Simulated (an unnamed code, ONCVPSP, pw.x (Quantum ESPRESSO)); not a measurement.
From atom to crystal: ONCV potential for Ce (Z = 58)

| Quantity | Value |
| --- | --- |
| Element | cerium (Ce) |
| Generator | ONCVPSP 4.0.1 |
| Type | optimised norm-conserving Vanderbilt (ONCV) |
| Functional | LDA (Perdew-Wang 92) |
| Relativity | scalar-relativistic |
| Frozen core | [Kr] 4d10 |
| Valence charge | 12 |
| Reference configuration | 4f1 5s2 5p6 5d1.5 6s1.5 |
| Partial waves | 5s+6s: rc 2.70 bohr, ncon 5, nbas 10, qcut 5.5 1/bohr, 2 projectors; 5p: rc 2.70 bohr, ncon 5, nbas 9, qcut 5 1/bohr, 2 projectors, debl 3.3 Ha; 5d: rc 3.55 bohr, ncon 5, nbas 10, qcut 3.8 1/bohr, 1 projector; 4f: rc 1.80 bohr, ncon 4, nbas 9, qcut 11.3 1/bohr, 2 projectors, debl 3.3 Ha |
| Local potential | polynomial inside 1.50 bohr (lpopt 5, dvloc0 -1 Ha) |
| Core correction | Teter function fitted to the true core (icmod 2), fcfact 0.5 |

Atomic tests: cutoffs needed: 46 Ha and 51 Ha (the cutoffs (Ha) at which the residual kinetic energy of the hardest occupied pseudo-wave falls to 1 and 0.1 mHa per electron); ghost test: no bound ghost flagged; GHOST(+) flagged for s at 4.9 eV, p at 127.3 eV; largest excitation error: -2.1 meV (all-electron minus pseudo) for 4f1 5s2 5p6 5d1 6s0, out of 4 test configurations.

Crystal test: fcc Ce in pw.x 7.5, no spin, 12³ k-points, Fermi–Dirac smearing 0.01 Ry, cutoffs 120/480 Ry. The reference is all-electron LAPW (unnamed code) with the same functional, mesh and smearing; V0 and B0 come from Birch–Murnaghan fits to the pressures at five volumes. Errors are pseudo minus all-electron; Δ is the rms difference of the E(V) curves that follow from these fits, minima aligned, over ±6 % about the mean V0. Mesh and smearing are coarse, so the numbers serve the comparison and aren't converged zero-temperature values; the lattice is a test structure that the element need not adopt. Spin polarisation and strong correlation are left out, which matters for this element.

```tsv
V (Å³/atom)	P all-electron (GPa)	P pseudo (GPa)
22.179	3.04	2.64
22.762	1.43	1.11
23.346	0.05	-0.22
23.930	-1.13	-1.37
24.513	-2.16	-2.35
```

All-electron: a0 = 4.538 Å (V0 = 23.37 Å³/atom), B0 = 51.0 GPa.

Pseudopotential: mean pressure error (GPa): -0.28; a0 (Å): 4.530; a0 error (%): -0.18; B0 error (%): -1.4; Δ (meV/atom): 1.5. The largest radius (3.55 bohr) exceeds half the bond length (3.03 bohr), so the spheres overlap, which is one possible source of error among others. The generator flags a localised state at positive energy (s at 5 eV).

**Question.** At the middle volume, how do free energy and pressure move when the wave cutoff is lowered (ecutrho kept at four times it)?

**Answer.**

```
cutoff (Ry)  shift of F (meV/atom)  shift of P (GPa)
         54                +2469.2            -24.23
         72                 +550.8            -22.08
         96                  +10.3             -0.96
```

Input at the middle volume:

```
&control
  calculation='scf', prefix='x', pseudo_dir='./', outdir='./tmp', tstress=.true., disk_io='none'
/
&system
  ibrav=0, nat=1, ntyp=1, ecutwfc=120, ecutrho=480, nbnd=14,
  occupations='smearing', smearing='fd', degauss=0.01
/
&electrons
  conv_thr=1e-09, mixing_beta=0.4, electron_maxstep=70
/
ATOMIC_SPECIES
Ce 1.0 Ce.UPF
CELL_PARAMETERS angstrom
  0.00000000 2.26844104 2.26844104
  2.26844104 0.00000000 2.26844104
  2.26844104 2.26844104 0.00000000
ATOMIC_POSITIONS crystal
Ce 0.0000 0.0000 0.0000
K_POINTS automatic
12 12 12 0 0 0
```

```bash
pw.x < Ce.scf.in > Ce.scf.out
```

Lines of the output:

```
Message from routine setup:
     using ibrav=0 with symmetry is DISCOURAGED, use correct ibrav instead
     lattice parameter (alat)  =       6.0624  a.u.
     unit-cell volume          =     157.5466 (a.u.)^3
     number of electrons       =        12.00
     number of Kohn-Sham states=           14
     kinetic-energy cutoff     =     120.0000  Ry
     charge density cutoff     =     480.0000  Ry
     scf convergence threshold =      1.0E-09
     Exchange-correlation= SLA  PW   NOGX NOGC
     number of k points=    72  Fermi-Dirac smearing, width (Ry)=  0.0100
     iteration #  1     ecut=   120.00 Ry     beta= 0.40
     total energy              =     -98.45865728 Ry
     estimated scf accuracy    <       0.18754927 Ry
     iteration #  2     ecut=   120.00 Ry     beta= 0.40
     total energy              =     -98.49294164 Ry
     estimated scf accuracy    <       0.13713136 Ry
     iteration #  3     ecut=   120.00 Ry     beta= 0.40
     total energy              =     -98.51722812 Ry
     estimated scf accuracy    <       0.00663215 Ry
     iteration #  4     ecut=   120.00 Ry     beta= 0.40
     total energy              =     -98.51809740 Ry
     estimated scf accuracy    <       0.01039487 Ry
     iteration #  5     ecut=   120.00 Ry     beta= 0.40
     total energy              =     -98.52000270 Ry
     estimated scf accuracy    <       0.00027310 Ry
     iteration #  6     ecut=   120.00 Ry     beta= 0.40
     total energy              =     -98.52003570 Ry
     estimated scf accuracy    <       0.00002854 Ry
     iteration #  7     ecut=   120.00 Ry     beta= 0.40
     total energy              =     -98.52004406 Ry
     estimated scf accuracy    <       0.00000855 Ry
     iteration #  8     ecut=   120.00 Ry     beta= 0.40
     total energy              =     -98.52004457 Ry
     estimated scf accuracy    <       0.00000566 Ry
     iteration #  9     ecut=   120.00 Ry     beta= 0.40
     total energy              =     -98.52004669 Ry
     estimated scf accuracy    <       0.00000746 Ry
     iteration # 10     ecut=   120.00 Ry     beta= 0.40
     total energy              =     -98.52004294 Ry
     estimated scf accuracy    <       0.00000769 Ry
     iteration # 11     ecut=   120.00 Ry     beta= 0.40
     total energy              =     -98.52004325 Ry
     estimated scf accuracy    <       0.00000032 Ry
     iteration # 12     ecut=   120.00 Ry     beta= 0.40
     total energy              =     -98.52004334 Ry
     estimated scf accuracy    <       0.00000005 Ry
     iteration # 13     ecut=   120.00 Ry     beta= 0.40
     total energy              =     -98.52004335 Ry
     estimated scf accuracy    <       0.00000006 Ry
     iteration # 14     ecut=   120.00 Ry     beta= 0.40
     total energy              =     -98.52004332 Ry
     estimated scf accuracy    <       0.00000005 Ry
     iteration # 15     ecut=   120.00 Ry     beta= 0.40
     total energy              =     -98.52004331 Ry
     estimated scf accuracy    <       0.00000002 Ry
     iteration # 16     ecut=   120.00 Ry     beta= 0.40
     the Fermi energy is    18.0237 ev
!    total energy              =     -98.52004332 Ry
     estimated scf accuracy    <          3.7E-11 Ry
     smearing contrib. (-TS)   =      -0.01139365 Ry
     The total energy is F=E-TS. E is the sum of the following terms:
     one-electron contribution =       4.05711051 Ry
     hartree contribution      =       7.37933541 Ry
     xc contribution           =     -32.93770474 Ry
     ewald contribution        =     -77.00739085 Ry
     convergence has been achieved in  16 iterations
          total   stress  (Ry/bohr**3)                   (kbar)     P=       -2.18
     Message from routine punch:
     Nothing written, as per user request (disk_io='none')
```

The 8 pw.x runs together took about 5.3 min on one core of a shared server CPU.
